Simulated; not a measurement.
# Notes on CaTl3

```
Ca Tl
1.0
     4.84117    0.00000    0.00000
     0.00000    4.84117    0.00000
     0.00000    0.00000    4.84117
Ca Tl
1 3
Direct
  0.00000 0.00000 0.00000
  0.00000 0.50000 0.50000
  0.50000 0.00000 0.50000
  0.50000 0.50000 0.00000
```

The numbers come from plane-wave PAW DFT: PBEsol, no spin polarisation, 420 eV, 7×7×7 Γ-centred k points, fermi-dirac occupations (width 0.1096 eV). Nothing was relaxed.

Stress: The pressure is -1.6 GPa (compression positive), so with the atoms held at these fractions the cell would first shrink.
Charges: Bader charges in e: Ca +1.28, Tl -0.43. In the mean Ca gives up most and Tl takes most.
Electronic structure: It is a metal, with about 2.8 states/eV a cell as the mean within 0.25 eV of the Fermi level, mostly Tl p (75 %) and Tl s (12 %).
Formation energy: -0.28 eV an atom against the elements' usual phases (free molecules for gases, crystals otherwise, with no correction for O₂ or N₂), so it is bound against them; other compounds may still compete. Relaxing would lower it.
Contacts: Ca–Tl at 3.42 Å: least valence density 0.08 e/Å³ and ELF 0.07 there. Tl–Tl at 3.42 Å: least valence density 0.13 e/Å³ and ELF 0.20 there. Both are smooth PAW fields, read partly inside the augmentation spheres.

Origin: a known structure type with other elements, at an estimated volume, so it need not be a known compound.

Cost: the run behind this (4 atoms in its input) needed 31 s of wall time on one thread (processor not recorded). The program was a development build.
